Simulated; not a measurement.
**Is this Si2SnSe2 structure stable?**

The structure comes from a generated guess, relaxed at this level; another structure or a mixture of phases may lie lower.

The calculation used DFT PBE, scalar-relativistic, plane waves, PAW. Settings of the last relaxation (5-atom cell): 420 eV, 12×12×6 k points, Gaussian smearing of 0.10 eV, no spin polarisation.

Space group P-3m1 (No. 164). a = 4.085 Å, b = 4.085 Å, c = 8.917 Å, α = 90.00°, β = 90.00°, γ = 120.00°
| atom | site | symmetry | x | y | z |
| --- | --- | --- | --- | --- | --- |
| Si | 2d | 3m. | 0.3333 | 0.6667 | 0.4619 |
| Sn | 1a | -3m. | 0.0000 | 0.0000 | 0.0000 |
| Se | 2d | 3m. | 0.3333 | 0.6667 | 0.2008 |

Energies over the elements count from the elements' standard structures at the same level, with no fitted energy shifts. The references include grey tin.

Question: These tests were run: energy against the elements; phonons at Γ. What do they show?

Answer:

| test | result |
| --- | --- |
| energy against the elements | −0.166 eV/atom |
| phonons at Γ | imaginary modes down to 16i cm⁻¹ |

It fails one test: phonons at Γ. So it isn't even a local minimum.

The reference form of Se is held partly by dispersion forces, which this level lacks. The run for the phonons used a 12×12×6 k mesh.

Wall times, where recorded: PBE single point (5 atoms), 4.4 s; PBE cell relaxation (5 atoms), 6.2 min; PBE phonon run, 8.3 min. They ran on one thread of Intel Xeon Platinum 8488C (Sapphire Rapids). The times give a sense of scale, and aren't a controlled comparison. The hosts were shared, so the times are rough. The program was a development build.
